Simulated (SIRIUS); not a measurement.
Crystal: Ge2Mo.

```xyz
3
Lattice="2.9201 0.0000 0.0000 0.0000 2.9201 0.0000 0.0000 0.0000 6.7667" Properties=species:S:1:pos:R:3 pbc="T T T"
Ge    0.0000    0.0000    1.2917
Ge    0.0000    0.0000    5.4749
Mo    0.0000    0.0000    3.3833
```

The cell was built by a generator and needn't be a form met in nature.

Program: SIRIUS 7.12.0. Alike in all runs: task single point; potentials or basis PseudoDojo 0.4.1 PBE standard (scalar relativistic); no spin polarisation; cell as given; k mesh 5 × 5 × 2; cutoff (eV) 1102; smearing fermi-dirac 0.05 eV; the mesh is coarse, so values aren't converged.

Task: Order these runs on this cell by their pressure, lowest first.
A. level LDA; libxc names ["XC_LDA_X", "XC_LDA_C_PW"]
B. level AM05; libxc names ["XC_GGA_X_AM05", "XC_GGA_C_AM05"]
C. level xPBE; libxc names ["XC_GGA_X_XPBE", "XC_GGA_C_XPBE"]
D. level BLYP; libxc names ["XC_GGA_X_B88", "XC_GGA_C_LYP"]
E. level HCTH407; libxc names ["XC_GGA_XC_HCTH_407"]

Result: A (16.1 GPa), B (18.4 GPa), E (22.8 GPa), C (24.8 GPa), D (29.5 GPa).

Caveats: all runs use coarse meshes; the potentials were made for another functional, which shifts forces and pressure; the pressure on the cell as given is tens of GPa (some runs).

Not every run made on this cell is shown here.

Wall times with 3 atoms in the input: xPBE single point, 48 s; AM05 single point, 49 s; LDA single point, 50 s; BLYP single point, 52 s; HCTH407 single point, 53 s. They ran on one thread of Intel Xeon Platinum 8259CL (Skylake/Cascade Lake). Each time covers all that its run computed. The hosts were shared with other jobs, which can slow a run.
